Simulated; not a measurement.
# Co: reading a single point

```xyz
1
Lattice="0.0838 1.6833 1.7521 1.8110 0.0191 1.8169 1.7897 1.7266 0.0404" Properties=species:S:1:pos:R:3 pbc="T T T"
Co    1.7439    1.5504    0.2083
```

The numbers come from plane-wave PAW DFT: RPBE, no spin polarisation, 420 eV, 9×9×9 (shifted by 0, 0.5, 0 steps) k points, fermi-dirac occupations (width 0.1 eV). Nothing was relaxed.

(1) Metal or insulator?

(2) What do density and ELF say about some of the short contacts?

(3) What does the stress say?

Origin: a cell with some sites substituted, so it need not be a known compound. Caveats: no spin polarisation, so a magnetic state may lie lower; the k mesh is coarse if the cell is a metal; forces of this functional can be a tenth off on these datasets.

Answers

(1) It is a metal, with about 2.4 states/eV a cell as the mean within 0.25 eV of the Fermi level, mostly Co d (98 %).

(2) Co–Co at 2.40 Å: least valence density 0.39 e/Å³ and ELF 0.27 there. These are pseudo-fields; inside the PAW spheres they differ from the all-electron ones.

(3) The pressure is 3.1 GPa (compression positive), so with the atoms held at these fractions the cell would first expand. The principal stresses -9.7, 1.9, 16.9 GPa differ, so its shape would change too.

The run behind this took 14 s of wall time on 2 threads (processor not recorded). The command was `dft run input.yaml --threads 2 --pin off --max-ram 2560MiB --backend cpu --events-out ev --progress --plain --runs-dir out`. The program was a development build.
